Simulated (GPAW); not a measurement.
The system is CuO.

```
Cu O
1.0
     3.42205    0.00000    0.00000
     0.00000    3.42205    0.00000
     0.00000    0.00000    4.26046
Cu O
2 2
Direct
  0.00000 0.50000 0.00000
  0.50000 0.00000 0.50000
  0.00000 0.00000 0.25000
  0.00000 0.00000 0.75000
```

Measurements of this composition are mostly on another form, of space group No. 15.

Base run:

* Program: GPAW 26.7.0
* Functional: PBE
* Potentials or basis: GPAW PAW data sets (gpaw-data 1.2.1)
* Cutoff: 800 eV
* Basis: pw
* k mesh: 6 × 6 × 5
* Occupations: fermi-dirac, width 0.05 eV
* Spin: no spin polarisation
* Hubbard terms: Cu d U = 5 eV

Its results: pressure -1.0 GPa.

Task: The run is repeated on the same cell with these changes: k mesh from 6 × 6 × 5 to 8 × 8 × 6; hubbard terms from Cu d U = 5 eV to none. What comes out?

Result: Pressure -1.6 GPa.

Several settings changed at once, so the effect can't be laid on one alone.

Caveats: with this Cu data set, volumes or pressures lay over 1.5 % or 2 GPa off other programs in two to four cells of ten; the run has no spin polarisation; U without spin polarisation on a metal has little footing (some runs).

Wall-clock times with 4 atoms in the input: PBE+U band structure, 2.5 min on one thread of Intel Xeon Platinum 8259CL (Skylake/Cascade Lake); PBE single point, 3.3 min on one thread of Arm Neoverse V1. This isn't a like-for-like benchmark. The hosts were shared, so the times are rough.
